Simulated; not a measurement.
## AlB2-type ThSi₂

Computed with an electronic-structure code (plane waves, PAW, 420 eV cutoff): PBE, scalar-relativistic, no spin polarisation, Γ-centred 7×7×3 mesh, 0.05 eV Gaussian smearing. The datasets are the program's generated set soft_2.

```xyz
6
Lattice="4.1251 0.0000 0.0000 -2.0625 3.5724 0.0000 0.0000 0.0000 8.3299" Properties=species:S:1:pos:R:3 pbc="T T T"
Th    0.0000    0.0000    0.0000
Si    0.0000    2.3816    2.0825
Si    2.0625    1.1908    2.0825
Th    0.0000    0.0000    4.1649
Si    0.0000    2.3816    6.2474
Si    2.0625    1.1908    6.2474
```

The compound is reported in the structure type of the start.

The cell above (space group P6/mmm at a tolerance of 0.05 Å) comes from a relaxation within its symmetry on a finer mesh. All atoms were then moved at random (spread 0.05 Å) and the cell was relaxed without symmetry at fixed volume.

A non-hydrostatic stress of up to 0.4 GPa remains in this cell.

Does the structure survive?

Nothing lower is found: the energy ends 0.7 meV/atom under the undisturbed cell, though at a tolerance of 0.05 Å the end reads as Cmmm, so the landscape is flat or the relaxation stopped short. The test covers only distortions that fit this cell.

(step (a selection, trial steps included), E − E(end) (meV/atom)): (1, 40.7), (2, 20.3), (3, 0.3), (4, 0.1), (5, 0.0), (6, 0.0)

These numbers lack spin–orbit coupling. The k-mesh is coarse, so small energy differences aren't converged.

Wall time of the runs with 6 atoms in the input, where recorded: PBE single point, 2.6 s; PBE fixed-volume relaxation, 1.7 min. They ran on 2 threads (processor not recorded). This isn't a like-for-like benchmark. The program was a development build.
